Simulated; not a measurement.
**Two states of EuH3Pd**

```xyz
5
Lattice="3.7114 0.0145 0.0187 0.0145 3.7026 -0.0165 0.0187 -0.0165 3.7133" Properties=species:S:1:pos:R:3 pbc="T T T"
Pd    0.0653    3.6695    3.5287
H     2.0174    3.6743    0.0845
H     0.1345    1.6795    3.6441
H     3.5956    3.4915    1.8643
Eu    1.8585    1.8597    1.9304
```

Level: r2SCAN; 500 eV; 5×5×5 (shifted by 0, 0, 0.5 steps) mesh; gaussian occupations (width 0.0311 eV); the program, fixed geometry.

State A: Eu5 down (collinear spin). State B: no moments (no spin polarisation).

Problem. Compare the two self-consistent states.

Solution. State A is lower by 1484.8 meV an atom at zero smearing; in free energy at this smearing B lies +1484.2 meV an atom from A.

```csv
state,free energy (meV/atom),largest moment in a small sphere (μB),net moment (μB/cell),gap on mesh (eV),pressure (GPa),largest force (eV/Å)
A,0.0,6.62,7.08,metal,9.7,1.58
B,1484.2,0.00,0.00,metal,6.6,1.15
```

Origin: a strained cell with displaced atoms, so it need not be a known compound. Caveats: the k mesh is coarse if the cell is a metal; atoms or cell far from equilibrium; f shells without a U or exact exchange are poorly placed; open f shell without moments.

Cost: of two timed runs behind this (inputs of 5 atoms), the shorter needed 49 s of wall time and the longer 65 s, on one thread (processor not recorded). The program was a development build.
